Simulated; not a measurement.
IrRu: convergence with ecutfock ratio

Crystal: IrRu.

```
Ru Ir
1.0
     2.75769    0.00000    0.00000
     0.00000    2.75769    0.00000
     0.00000    0.00000    3.89974
Ru Ir
1 1
Cartesian
  0.0000 0.0000 0.0000
  1.3788 1.3788 1.9499
```

The cell was built by a generator and needn't be a form met in nature.

- Program: an electronic-structure code
- Task: convergence study
- Functional: HSE06
- Potentials or basis: JTH PAW
- Cutoff: 1800 eV
- Density cutoff: 7200 eV
- k mesh: 5 × 5 × 4
- Occupations: methfessel-paxton, width 0.1 eV
- Spin: no spin polarisation

These are the settings of the first run; the series varies ecutfock ratio, with any setting tied to it.

Hardware: 2 threads of Intel(R) Xeon(R) Platinum 8259CL CPU @ 2.50GHz (Skylake/Cascade Lake), on a shared host.

```
ecutfock ratio  energy less the tightest run, at zero smearing (meV/atom)  SCF cycles  CPU time (s)  peak memory (GiB)
             1                                                       0.00          25           430                  5
             2                                                       0.00          25           490                4.5
             3                                                       0.00          25           550                4.7
             4                                                       0.00          25           640                4.8
```

Against the tightest run, the energy stays within 1 meV/atom from 1 on. The tightest run that finished is the yardstick and may itself not be fully converged.

Caveat, for the tightest run too: the k mesh is coarse (spacing up to 0.46 Å⁻¹), so the values aren't converged, least of all with exact exchange. Spin-orbit coupling is left out, which matters for the levels of Ir.
